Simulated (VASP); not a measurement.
# H (R-3m) in VASP: a series of runs

The runs below take H through electric field gradients, with PBE.

Everything below comes from runs of VASP 6.6.1. Logs are shortened: lines on timing, memory, paths and dates and some standing lists are left out, and cuts for length are marked.

## Step 1: The cell of the first run

It takes space group R-3m (No. 166, trigonal). The conventional cell has a = 2.162 Å, b = 2.162 Å, c = 5.060 Å, α = 90.00°, β = 90.00°, γ = 120.00°. Around H (site symmetry 3m) lie 4 H at 1.27 to 1.32 Å.

The real solid is made of molecules; this cell is a model form.

## Step 2: Electric field gradients, PBE (equal xy, yz and zx shear strains of -3 %, crystal datasets)

Input file INCAR:

```
SYSTEM = H
  PREC = Accurate
  ENCUT = 520
  EDIFF = 1E-8
  ISMEAR = -1
  SIGMA = 0.05
  LREAL = .False.
  LASPH = .True.
  NELM = 100
  ALGO = Fast
  ISIF = 2
  LWAVE = .False.
  LCHARG = .False.
  GGA = PE
  LEFG = .True.
  NBANDS = 8
```

Input file KPOINTS:

```
regular mesh
0
Gamma
  14 14 14
  0 0 0
```

Input file POSCAR:

```
H
1.0
   -0.0451783202      1.4833548457      1.4833548457
    1.4833548457     -0.0451783202      1.4833548457
    1.4833548457      1.4833548457     -0.0451783202
H
2
Direct
    0.0000000000      0.0000000000      0.0000000000
    0.2500000000      0.2500000000      0.2500000000
```

Potentials or basis: VASP PAW PBE potentials, release 64 (H).

Run with:

```bash
$ cat potpaw_PBE.64/H/POTCAR > POTCAR
$ mpirun -np 1 vasp_std > vasp.out
```

OUTCAR:

```text
SYSTEM = H
   PREC = Accurate
   ENCUT = 520
   EDIFF = 1E-8
   ISMEAR = -1
   LREAL = .False.
   LASPH = .True.
   NELM = 100
   ISIF = 2
   GGA = PE

 ion  position               nearest neighbor table
   1  0.000  0.000  0.000-
   2  0.250  0.250  0.250-

  LATTYP: Found a trigonal (rhomboedric) cell.
 ALAT       =     2.0982669699
 COS(alpha) =     0.4693254694

  Lattice vectors:

 A1 = (  -0.0451783202,   1.4833548457,   1.4833548457)
 A2 = (   1.4833548457,  -0.0451783202,   1.4833548457)
 A3 = (   1.4833548457,   1.4833548457,  -0.0451783202)

Analysis of symmetry for initial positions (statically):
=====================================================================
 Subroutine PRICEL returns:
 Original cell was already a primitive cell.

 Routine SETGRP: Setting up the symmetry group for a
 trigonal (rhombohedral) supercell.

 Subroutine GETGRP returns: Found 12 space group operations
 (whereof  6 operations were pure point group operations)
 out of a pool of 12 trial point group operations.

The static configuration has the point symmetry C_3v.
 The point group associated with its full space group is D_3d.

Analysis of symmetry for dynamics (positions and initial velocities):
=====================================================================
 Subroutine PRICEL returns:
 Original cell was already a primitive cell.

 Routine SETGRP: Setting up the symmetry group for a
 trigonal (rhombohedral) supercell.

 Subroutine GETGRP returns: Found 12 space group operations
 (whereof  6 operations were pure point group operations)
 out of a pool of 12 trial point group operations.

The dynamic configuration has the point symmetry C_3v.
 The point group associated with its full space group is D_3d.

 Subroutine INISYM returns: Found 12 space group operations
 (whereof  6 operations are pure point group operations),
 and found     1 'primitive' translations

----------------------------------------------------------------------------------------

                                     Primitive cell

  volume of cell :       6.8259

  direct lattice vectors                    reciprocal lattice vectors
[... 131 lines left out ...]
  ---------------------------------------------------
  free energy    TOTEN  =        -5.21549070 eV

  energy without entropy =       -5.21495568  energy(sigma->0) =       -5.21522319

 E-fermi :   2.0057     XC(G=0): -10.2234

 val. band max:        1.9804000394   @ k =  -0.4286   0.5000   0.0714
 cond. band min:       2.0968749626   @ k =  -0.2857   0.5000   0.2143
 fundamental gap:      0.1164749232
 Fermi energy:         2.0057202951

 k-point     1 :       0.0000    0.0000    0.0000
  band No.  band energies     occupation
      1     -13.2685      2.00000
      2      23.3953      0.00000
      3      32.2695      0.00000
      4      38.4349      0.00000
      5      38.4349      0.00000
      6      39.0888      0.00000
      7      39.0888      0.00000
      8      41.3466      0.00000
[... 243 lines left out ...]
 k-point    24 :       0.2857    0.1429   -0.0000
  band No.  band energies     occupation
      1      -9.8339      2.00000
      2      14.1953      0.00000
      3      22.3907      0.00000
      4      30.1079      0.00000
      5      32.2587      0.00000
      6      36.9346      0.00000
      7      43.0256      0.00000
      8      49.3577      0.00000

 [... further k-points ...]

------------------------ aborting loop because EDIFF is reached ----------------------------------------

  FORCE on cell =-STRESS in cart. coord.  units (eV):
  Direction    XX          YY          ZZ          XY          YZ          ZX
  --------------------------------------------------------------------------------------
  -------------------------------------------------------------------------------------
  Total       -0.0058310     -0.0058310     -0.0058310      0.0459470      0.0459470      0.0459470
  in kB       -1.3686493     -1.3686493     -1.3686493     10.7846826     10.7846826     10.7846826
  external PRESSURE =      -1.3686493 kB  Pullay stress =       0.0000000 kB

 VOLUME and BASIS-vectors are now :
 -----------------------------------------------------------------------------
  energy-cutoff  :      520.00
  volume of cell :        6.83
      direct lattice vectors                 reciprocal lattice vectors
    -0.045178320  1.483354846  1.483354846    -0.322052574  0.332169409  0.332169409
     1.483354846 -0.045178320  1.483354846     0.332169409 -0.322052574  0.332169409
     1.483354846  1.483354846 -0.045178320     0.332169409  0.332169409 -0.322052574

 POSITION                                       TOTAL-FORCE (eV/Angst)
 -----------------------------------------------------------------------------------
      0.00000      0.00000      0.00000         0.195355      0.195355      0.195355
      0.73038      0.73038      0.73038        -0.195355     -0.195355     -0.195355
 -----------------------------------------------------------------------------------
    total drift:                                0.000000      0.000000      0.000000

  FREE ENERGIE OF THE ION-ELECTRON SYSTEM (eV)
  ---------------------------------------------------
  free  energy   TOTEN  =        -5.2154907039 eV

  energy  without entropy=       -5.2149556814  energy(sigma->0) =       -5.21522319

 Electric field gradients (V/A^2)
---------------------------------------------------------------------
 ion       V_xx      V_yy      V_zz      V_xy      V_xz      V_yz
---------------------------------------------------------------------
   1      -0.000    -0.000    -0.000     0.040     0.040     0.040
   2      -0.000    -0.000    -0.000     0.040     0.040     0.040
---------------------------------------------------------------------

 Electric field gradients after diagonalization (V/A^2)
 (convention: |V_zz| > |V_xx| > |V_yy|)
----------------------------------------------------------------------
 ion       V_xx      V_yy      V_zz     asymmetry (V_yy - V_xx)/ V_zz
----------------------------------------------------------------------
   1      -0.040    -0.040     0.080       0.000
   2      -0.040    -0.040     0.080       0.000
----------------------------------------------------------------------

           NMR quadrupolar parameters

 Cq : quadrupolar parameter    Cq=e*Q*V_zz/h
 eta: asymmetry parameters     (V_yy - V_xx)/ V_zz
 Q  : nuclear electric quadrupole moment in mb (millibarn)
----------------------------------------------------------------------
 ion       Cq(MHz)       eta       Q (mb)
----------------------------------------------------------------------
   1       0.000       0.000       1.000
   2       0.000       0.000       1.000
----------------------------------------------------------------------
```

OSZICAR:

```text
N       E                     dE             d eps       ncg     rms          rms(c)
DAV:   1    -0.502762468000E+01   -0.50276E+01   -0.61947E+02  5248   0.177E+02
DAV:   2    -0.521006727777E+01   -0.18244E+00   -0.18171E+00  6232   0.763E+00
DAV:   3    -0.521026377876E+01   -0.19650E-03   -0.19650E-03  5144   0.227E-01
DAV:   4    -0.521026378775E+01   -0.89952E-08   -0.90742E-08  6880   0.141E-03
DAV:   5    -0.521026378779E+01   -0.35033E-10   -0.21399E-12  5104   0.314E-06    0.122E+00
RMM:   6    -0.521102304886E+01   -0.75926E-03   -0.52099E-04  4611   0.160E-01    0.758E-01
RMM:   7    -0.521538419395E+01   -0.43611E-02   -0.30283E-03  5761   0.365E-01    0.325E-02
RMM:   8    -0.521549010219E+01   -0.10591E-03   -0.10275E-04  4970   0.698E-02    0.209E-02
RMM:   9    -0.521549065780E+01   -0.55561E-06   -0.16908E-06  4996   0.953E-03    0.352E-03
RMM:  10    -0.521549068405E+01   -0.26247E-07   -0.56848E-08  5071   0.154E-03    0.976E-04
RMM:  11    -0.521549070382E+01   -0.19776E-07   -0.12379E-08  5083   0.720E-04    0.165E-04
RMM:  12    -0.521549070392E+01   -0.91013E-10   -0.10887E-10  3818   0.747E-05
   1 F= -.52154907E+01 E0= -.52152232E+01  d E =-.535022E-03
```

Run time: 7.9 s. Hardware: 1 thread of Intel Xeon Platinum 8488C (Sapphire Rapids), shared host; peak memory 0.11 GiB.

What came out:

```
Free energy            : -5.2155 eV
Pressure               : -0.1 GPa
Largest force          : 0.338 eV/Å
Band gap on the k mesh : none (metal or under the smearing width)
```

Forces in eV/Å, atoms in the order of the input:
```
H    0.195  0.195  0.195
H   -0.195 -0.195 -0.195
```

Stress tensor (GPa, compression positive):
```
-0.14  1.08  1.08
 1.08 -0.14  1.08
 1.08  1.08 -0.14
```

Levels at points of the mesh, in eV from the Fermi level:
| k point | band 1 | band 2 | band 3 | band 4 | band 5 |
| --- | --- | --- | --- | --- | --- |
| (0.00, 0.00, 0.00) | -15.27 | 21.39 | 30.26 | 36.43 | 36.43 |
| (0.50, 0.00, 0.00) | -6.49 | 0.29 | 20.68 | 31.73 | 32.41 |
| (0.50, 0.50, 0.00) | -0.60 | -0.24 | 18.17 | 19.76 | 20.38 |
| (0.50, 0.50, 0.50) | -5.42 | 0.93 | 19.30 | 30.61 | 30.61 |

Electric field gradients, principal values (V/Å²):
```csv
atom,Vxx,Vyy,Vzz
1 H,-0.040,-0.040,0.080
2 H,-0.040,-0.040,0.080
```

## Step 3: Electric field gradients, PBE (z stretched by -1 % at fixed volume, crystal datasets)

Input file INCAR:

```
PREC = Accurate
ENCUT = 520
EDIFF = 1E-8
ISMEAR = -1
SIGMA = 0.05
LREAL = False
LASPH = True
NELM = 100
ALGO = Fast
ISIF = 2
LWAVE = False
LCHARG = False
GGA = PE
LEFG = True
NBANDS = 8
```

Input file KPOINTS:

```
Automatic mesh
0
Gamma
  14 14 14
```

Input file POSCAR:

```
H
1.0
    0.0000000000      1.5135306736      1.4908845657
    1.5135306736      0.0000000000      1.4908845657
    1.5135306736      1.5135306736      0.0000000000
H
2
Direct
    0.0000000000      0.0000000000      0.0000000000
    0.2500000000      0.2500000000      0.2500000000
```

Potentials or basis: VASP PAW PBE potentials, release 64 (H).

Run with:

```bash
$ cat potpaw_PBE.64/H/POTCAR > POTCAR
$ mpirun -np 1 vasp_std > vasp.out
```

OUTCAR:

```text
PREC = Accurate
   ENCUT = 520
   EDIFF = 1E-8
   ISMEAR = -1
   LREAL = False
   LASPH = True
   NELM = 100
   ISIF = 2
   GGA = PE

 ion  position               nearest neighbor table
   1  0.000  0.000  0.000-
   2  0.250  0.250  0.250-

  LATTYP: Found a body centered tetragonal cell.
 ALAT       =     2.1404556057
 C/A-ratio  =     1.3930534805

  Lattice vectors:

 A1 = (   0.0000000000,  -1.5135306736,  -1.4908845657)
 A2 = (   0.0000000000,   1.5135306736,  -1.4908845657)
 A3 = (   1.5135306736,   0.0000000000,   1.4908845657)

Analysis of symmetry for initial positions (statically):
=====================================================================
 Subroutine PRICEL returns:
 Original cell was already a primitive cell.

 Routine SETGRP: Setting up the symmetry group for a
 body centered tetragonal supercell.

 Subroutine GETGRP returns: Found 16 space group operations
 (whereof  8 operations were pure point group operations)
 out of a pool of 16 trial point group operations.

The static configuration has the point symmetry D_2d.
 The point group associated with its full space group is D_4h.

Analysis of symmetry for dynamics (positions and initial velocities):
=====================================================================
 Subroutine PRICEL returns:
 Original cell was already a primitive cell.

 Routine SETGRP: Setting up the symmetry group for a
 body centered tetragonal supercell.

 Subroutine GETGRP returns: Found 16 space group operations
 (whereof  8 operations were pure point group operations)
 out of a pool of 16 trial point group operations.

The dynamic configuration has the point symmetry D_2d.
 The point group associated with its full space group is D_4h.

 Subroutine INISYM returns: Found 16 space group operations
 (whereof  8 operations are pure point group operations),
 and found     1 'primitive' translations

----------------------------------------------------------------------------------------

                                     Primitive cell

  volume of cell :       6.8306

  direct lattice vectors                    reciprocal lattice vectors
     0.000000000  1.513530674  1.490884566    -0.330353397  0.330353397  0.335371370
     1.513530674  0.000000000  1.490884566     0.330353397 -0.330353397  0.335371370
     1.513530674  1.513530674  0.000000000     0.330353397  0.330353397 -0.335371370

  length of vectors
     2.124502739  2.124502739  2.140455606     0.575100592  0.575100592  0.575100592

  position of ions in fractional coordinates (direct lattice)
     0.000000000  0.000000000  0.000000000
     0.250000000  0.250000000  0.250000000

  ion indices of the primitive-cell ions
   primitive index   ion index
                 1           1
                 2           2

----------------------------------------------------------------------------------------
[... 81 lines left out ...]
   NELECT =       2.0000    total number of electrons
   NUPDOWN=      -1.0000    fix difference up-down
   EMIN   =  10.00;   EMAX   =-10.00  energy-range for DOS
   EFERMI =   0.00;   METHOD = LEGACY
   ISMEAR =    -1;   SIGMA  =   0.05  broadening in eV -4-tet -1-fermi 0-gaus
   EFERMI_NEDOS =   21; number of points for ismear=-14 and -15
   IALGO  =     68    algorithm
   IMIX   =      4    mixing-type and parameters
     AMIX     =   0.40;   BMIX     =  1.00
     AMIX_MAG =   1.60;   BMIX_MAG =  1.00
  volume/ion in A,a.u.               =       3.42        23.05
  Fermi-wavevector in a.u.,A,eV,Ry     =   1.087091  2.054305 16.078922  1.181767
  Thomas-Fermi vector in A             =   2.223243
   LORBIT       =      0    0 simple, 1 ext, 2 COOP (PROOUT), +10 PAW based schemes
   GGA     = PE    functional components
   LHFCALC =     F    Hartree Fock is set to
   AEXX    =    0.0000 exact exchange contribution
   IVDW    =     0    specifies the selected vdW correction
   LEPSILON=     F    determine dielectric tensor
   LRPA    =     F    only Hartree local field effects (RPA)
 non-spin polarized calculation
 RMM-DIIS sequential band-by-band and
  energy-cutoff  :      520.00
  volume of cell :        6.83
 maximum number of plane-waves:       192
   NGX =  7   NGY =  7   NGZ =  7

 number of electron       2.0000000 magnetization

 Free energy of the ion-electron system (eV)
  ---------------------------------------------------
  ext. energy  EPLUGINS =         0.00000000
  ---------------------------------------------------
  free energy    TOTEN  =        -5.21746714 eV

  energy without entropy =       -5.21676662  energy(sigma->0) =       -5.21711688

 E-fermi :   2.0445     XC(G=0): -10.2247

 val. band max:        2.0413236610   @ k =  -0.3571   0.1429   0.5000
 cond. band min:       2.0470214579   @ k =  -0.1429   0.5000   0.3571
 fundamental gap:      0.0056977969
 Fermi energy:         2.0444900212

 k-point     1 :       0.0000    0.0000    0.0000
  band No.  band energies     occupation
      1     -13.2647      2.00000
      2      23.4504      0.00000
      3      32.5462      0.00000
      4      39.2272      0.00000
      5      39.2272      0.00000
      6      39.2705      0.00000
      7      39.9614      0.00000
      8      40.0134      0.00000
[... 243 lines left out ...]
 k-point    24 :       0.2857    0.1429    0.0000
  band No.  band energies     occupation
      1      -9.7646      2.00000
      2      14.5524      0.00000
      3      21.9935      0.00000
      4      29.0820      0.00000
      5      32.3403      0.00000
      6      37.6747      0.00000
      7      43.1477      0.00000
      8      50.1032      0.00000

 [... further k-points ...]

------------------------ aborting loop because EDIFF is reached ----------------------------------------

  FORCE on cell =-STRESS in cart. coord.  units (eV):
  Direction    XX          YY          ZZ          XY          YZ          ZX
  --------------------------------------------------------------------------------------
  -------------------------------------------------------------------------------------
  Total       -0.0327381     -0.0327381      0.0080412      0.0000000      0.0000000      0.0000000
  in kB       -7.6790553     -7.6790553      1.8861448      0.0000000      0.0000000      0.0000000
  external PRESSURE =      -4.4906553 kB  Pullay stress =       0.0000000 kB

 VOLUME and BASIS-vectors are now :
 -----------------------------------------------------------------------------
  energy-cutoff  :      520.00
  volume of cell :        6.83
      direct lattice vectors                 reciprocal lattice vectors
     0.000000000  1.513530674  1.490884566    -0.330353397  0.330353397  0.335371370
     1.513530674  0.000000000  1.490884566     0.330353397 -0.330353397  0.335371370
     1.513530674  1.513530674  0.000000000     0.330353397  0.330353397 -0.335371370

 POSITION                                       TOTAL-FORCE (eV/Angst)
 -----------------------------------------------------------------------------------
      0.00000      0.00000      0.00000         0.000000      0.000000      0.000000
      0.75677      0.75677      0.74544         0.000000      0.000000      0.000000
 -----------------------------------------------------------------------------------
    total drift:                                0.000000      0.000000      0.000000

  FREE ENERGIE OF THE ION-ELECTRON SYSTEM (eV)
  ---------------------------------------------------
  free  energy   TOTEN  =        -5.2174671381 eV

  energy  without entropy=       -5.2167666209  energy(sigma->0) =       -5.21711688

 Electric field gradients (V/A^2)
---------------------------------------------------------------------
 ion       V_xx      V_yy      V_zz      V_xy      V_xz      V_yz
---------------------------------------------------------------------
   1       0.014     0.014    -0.029    -0.001    -0.001    -0.001
   2       0.014     0.014    -0.029    -0.001    -0.001    -0.001
---------------------------------------------------------------------

 Electric field gradients after diagonalization (V/A^2)
 (convention: |V_zz| > |V_xx| > |V_yy|)
----------------------------------------------------------------------
 ion       V_xx      V_yy      V_zz     asymmetry (V_yy - V_xx)/ V_zz
----------------------------------------------------------------------
   1       0.015     0.014    -0.029       0.053
   2       0.015     0.014    -0.029       0.053
----------------------------------------------------------------------

           NMR quadrupolar parameters

 Cq : quadrupolar parameter    Cq=e*Q*V_zz/h
 eta: asymmetry parameters     (V_yy - V_xx)/ V_zz
 Q  : nuclear electric quadrupole moment in mb (millibarn)
----------------------------------------------------------------------
 ion       Cq(MHz)       eta       Q (mb)
----------------------------------------------------------------------
   1      -0.000       0.053       1.000
   2      -0.000       0.053       1.000
----------------------------------------------------------------------
```

Run time: 7.9 s. Hardware: 1 thread of Intel Xeon Platinum 8488C (Sapphire Rapids), shared host; peak memory 0.11 GiB.

Results:

| Property | Result |
| --- | --- |
| Free energy | -5.2175 eV |
| Pressure | -0.4 GPa |
| Band gap on the k mesh | none (metal or under the smearing width) |

Levels at points of the mesh, in eV from the Fermi level:
| k point | band 1 | band 2 | band 3 | band 4 |
| --- | --- | --- | --- | --- |
| (0.00, 0.00, 0.00) | -15.31 | 21.41 | 30.50 | 37.18 |
| (0.50, 0.00, 0.00) | -6.27 | 0.40 | 20.27 | 31.42 |
| (0.50, 0.50, 0.00) | -0.24 | -0.24 | 18.65 | 18.65 |
| (0.50, 0.00, 0.50) | -0.59 | -0.59 | 19.00 | 19.00 |

Electric field gradients, principal values (V/Å²):
| atom | Vxx | Vyy | Vzz |
| --- | --- | --- | --- |
| 1 H | 0.014 | 0.015 | -0.029 |
| 2 H | 0.014 | 0.015 | -0.029 |
